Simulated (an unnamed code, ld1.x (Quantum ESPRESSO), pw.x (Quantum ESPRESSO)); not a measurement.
**From atom to crystal: PAW potential for magnesium (Mg)**

- Element: Mg
- Generator: ld1.x (Quantum ESPRESSO) 7.5
- Type: PAW
- Functional: LDA (PW92)
- Relativity: scalar-relativistic
- Frozen core: [Ne]
- Valence charge: 2
- Reference configuration: 3s2 3p0
- Partial waves: 3s (bound): rcut 1.85, rcutus 2.55 bohr; 3s channel at 0.45 Ry: rcut 1.85, rcutus 2.55 bohr; 3p (bound, empty): rcut 1.90, rcutus 2.55 bohr; 3p channel at 0.25 Ry: rcut 1.90, rcutus 2.55 bohr; 3d channel at 0.45 Ry: rcut 1.85, rcutus 2.40 bohr
- Local potential: all-electron potential smoothed inside 2.24 bohr (lloc = -1)
- Core correction: Bessel-smoothed model core inside 1.55 bohr
- Augmentation charge: PSQ, inside the norm-conserving radii

Crystal test: diamond Mg in pw.x 7.5, no spin, 8³ k-points, Fermi–Dirac smearing 0.01 Ry, cutoffs 40/320 Ry. The reference is all-electron LAPW (unnamed code) with the same functional, mesh and smearing; V0 and B0 come from Birch–Murnaghan fits to the pressures at five volumes. Errors are pseudo minus all-electron; Δ is the rms difference of the E(V) curves that follow from these fits, minima aligned, over ±6 % about the mean V0. Mesh and smearing are coarse, so the numbers serve the comparison and aren't converged zero-temperature values; the lattice is a test structure that the element need not adopt.

All-electron: a0 = 6.700 Å (V0 = 37.60 Å³/atom), B0 = 12.5 GPa.

Q: How far does the potential miss the all-electron equation of state?

A: mean pressure error (GPa): +0.03; a0 (Å): 6.706; a0 error (%): +0.08; B0 error (%): +0.6; Δ (meV/atom): 0.2.

```tsv
V (Å³/atom)	P all-electron (GPa)	P pseudo (GPa)
35.736	0.70	0.74
36.677	0.33	0.36
37.617	-0.01	0.02
38.557	-0.30	-0.27
39.498	-0.55	-0.53
```

Q: At the middle volume, how do free energy and pressure move when the wave cutoff is lowered (ecutrho held at 320 Ry)?

A:

| cutoff (Ry) | shift of F (meV/atom) | shift of P (GPa) |
| --- | --- | --- |
| 18 | +0.2 | -0.00 |
| 24 | +0.1 | +0.00 |
| 32 | +0.0 | +0.00 |

Input at the middle volume:

```
&control
  calculation='scf', prefix='x', pseudo_dir='./', outdir='./tmp', tstress=.true., disk_io='low'
/
&system
  ibrav=0, nat=2, ntyp=1, ecutwfc=40, ecutrho=320, nbnd=9,
  occupations='smearing', smearing='fd', degauss=0.01
/
&electrons
  conv_thr=1e-09, mixing_beta=0.4, electron_maxstep=70
/
ATOMIC_SPECIES
Mg 1.0 Mg.UPF
CELL_PARAMETERS angstrom
  0.00000000 3.35064219 3.35064219
  3.35064219 0.00000000 3.35064219
  3.35064219 3.35064219 0.00000000
ATOMIC_POSITIONS crystal
Mg 0.0000 0.0000 0.0000
Mg 0.2500 0.2500 0.2500
K_POINTS automatic
8 8 8 0 0 0
```

```bash
pw.x < Mg.scf.in > Mg.scf.out
```

Lines of the output:

```
Message from routine setup:
     using ibrav=0 with symmetry is DISCOURAGED, use correct ibrav instead
     lattice parameter (alat)  =       8.9545  a.u.
     unit-cell volume          =     507.7042 (a.u.)^3
     number of electrons       =         4.00
     number of Kohn-Sham states=            9
     kinetic-energy cutoff     =      40.0000  Ry
     charge density cutoff     =     320.0000  Ry
     scf convergence threshold =      1.0E-09
     Exchange-correlation= SLA  PW   NOGX NOGC
     number of k points=    29  Fermi-Dirac smearing, width (Ry)=  0.0100
     iteration #  1     ecut=    40.00 Ry     beta= 0.40
     total energy              =     -63.69948783 Ry
     estimated scf accuracy    <       0.00297760 Ry
     iteration #  2     ecut=    40.00 Ry     beta= 0.40
     total energy              =     -63.69943272 Ry
     estimated scf accuracy    <       0.00090489 Ry
     iteration #  3     ecut=    40.00 Ry     beta= 0.40
     total energy              =     -63.69948868 Ry
     estimated scf accuracy    <       0.00002269 Ry
     iteration #  4     ecut=    40.00 Ry     beta= 0.40
     total energy              =     -63.69948951 Ry
     estimated scf accuracy    <       0.00000003 Ry
     iteration #  5     ecut=    40.00 Ry     beta= 0.40
     the Fermi energy is     0.7690 ev
!    total energy              =     -63.69948955 Ry
     estimated scf accuracy    <          6.6E-10 Ry
     smearing contrib. (-TS)   =      -0.00543518 Ry
     convergence has been achieved in   5 iterations
          total   stress  (Ry/bohr**3)                   (kbar)     P=        0.24
```

The run at the middle volume (29 k-points, 5 iterations) took about 7.5 s on one core of a shared host (Neoverse-V2, 48 threads, 185 GiB, load 48).
